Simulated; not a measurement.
All numbers below come from an electronic-structure code, DFT PBE, scalar-relativistic, plane waves, PAW. All cells share a 420 eV cutoff and Γ-centred k meshes spaced at most about 0.3 Å⁻¹ (about 0.25 or finer for metals, 2π included). No spin polarisation.

These are static total energies at zero pressure.

Two forms of Bi3S were relaxed alike.

A. Space group P-6m2 (No. 187), hexagonal, a = 3.625 Å, c = 9.910 Å. Bi on a site of symmetry -6m2 has 12 Bi at 3.56–3.63 Å; around Bi on a site of symmetry 3m lie 3 S at 2.95 Å, 9 Bi at 3.56–3.63 Å and 1 Bi at 4.16 Å; around S lie 6 Bi at 2.95 Å and 6 S at 3.63 Å.

B. Space group Pm-3m (No. 221), cubic, a = 4.817 Å. Around Bi lie 4 S at 3.41 Å and 8 Bi at 3.41 Å; around S lie 12 Bi at 3.41 Å.

Question: Which is lower in energy, and by how much?

Answer: A is lower, by 269 meV/atom. A has space group P-6m2 (No. 187), 28.2 Å³/atom and no gap on its mesh; B has Bi and S ordered on fcc sites, space group Pm-3m (No. 221), 27.9 Å³/atom and no gap. Counting Bi atoms around S (those within 1.25 times the shortest such distance or 1.15 times the sum of covalent radii, 1.27 where that leaves under three; the shortest distance is added where it exceeds 1.18 times the sum of covalent radii), A has S 6 and B has S 12 from 3.4 Å. Even the lower one lies +0.06 eV/atom against the reference forms of the elements (uncorrected), so neither is stable at this level. Both come from invented guesses.

These runs have no spin–orbit coupling, which can matter for Bi. In P-6m2, Pm-3m an odd number of electrons in the primitive cell allows no gap without spin; a larger cell or a magnetic state could open one. Cells relaxed within their symmetry can be saddle points.
